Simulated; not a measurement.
These are results of an electronic-structure code, DFT PBE, scalar-relativistic, plane waves, PAW, not measurements. Settings: cutoff 420 eV, Γ-centred meshes spaced at most about 0.3 Å⁻¹, and about 0.25 Å⁻¹ or finer for metals (2π included), Gaussian smearing. Collinear spin in cells that started with moments and kept them past the coarse steps, no spin elsewhere.

All energies are static (0 K, no zero-point motion).

Two forms of VAs₂ were relaxed alike.

A. (site moments V 0.4 μB)

```yaml
crystal:
  lattice:
    - [3.12973, 0.00000, 0.00000]
    - [0.00000, 3.12973, 0.00000]
    - [0.00000, 0.00000, 5.36063]
  atoms:
    - { symbol: V, position: [0.00000, 0.00000, 0.00000] }
    - { symbol: As, position: [0.50000, 0.50000, 0.26025] }
    - { symbol: As, position: [0.50000, 0.50000, 0.73975] }
```

B. (no spin)

```yaml
crystal:
  lattice:
    - [3.14441, 0.00000, 0.00000]
    - [0.00000, 3.14441, 0.00000]
    - [0.00000, 0.00000, 9.72499]
  atoms:
    - { symbol: V, position: [0.50000, 0.50000, 0.35055] }
    - { symbol: V, position: [0.50000, 0.50000, 0.64945] }
    - { symbol: As, position: [0.00000, 0.00000, 0.79458] }
    - { symbol: As, position: [0.00000, 0.00000, 0.20542] }
    - { symbol: As, position: [0.00000, 0.00000, 0.50000] }
    - { symbol: As, position: [0.50000, 0.50000, 0.00000] }
```

Question: Which would you expect to be lower, and how large is the difference?

Answer: A is lower, by 121 meV/atom. A has space group P4/mmm (No. 123), 17.5 Å³/atom and no gap on its mesh; B has space group P4/mmm (No. 123), 16.0 Å³/atom and no gap. A holds As–As pairs (shortest 2.57 Å); in B the shortest As–As distance is 2.86 Å, near bonding range too. Their magnetic states differ too, which can make part of the margin. The lower one is the more open, so pressure narrows the difference. In A, around V lie 8 As at 2.62 Å and 4 V at 3.13 Å; As is surrounded by 1 As at 2.57 Å, 4 V at 2.62 Å, 1 As at 2.79 Å and 4 As at 3.13 Å. In B, V is surrounded by 8 As at 2.63–2.66 Å, 1 V at 2.91 Å, 4 V at 3.14 Å and 1 As at 3.41 Å; As on a site of symmetry 4mm is surrounded by 4 V at 2.63 Å and 9 As at 2.86–3.14 Å; As on a site of symmetry 4/mmm has 8 V at 2.66 Å, 2 As at 2.86 Å and 4 As at 3.14 Å; 1 more site not described. Both come from invented guesses.

Another magnetic order may lie lower. Trial moments died out on the coarse mesh in P4/mmm; another magnetic start might hold. Cells relaxed within their symmetry can be saddle points.

Wall times, where recorded: PBE single point (6 atoms), 34 s; PBE cell relaxation (2 runs, 3 to 6 atoms), 2.8 to 3 min each. They ran on one thread of Arm Neoverse V1. Launch command: `dft run input.yaml --threads 1 --pin off --max-ram 2560MiB --backend cpu --events-out ev --progress --plain --runs-dir out`. Each time covers all that its run computed. The hosts were shared, so the times are rough. The program was a development build.
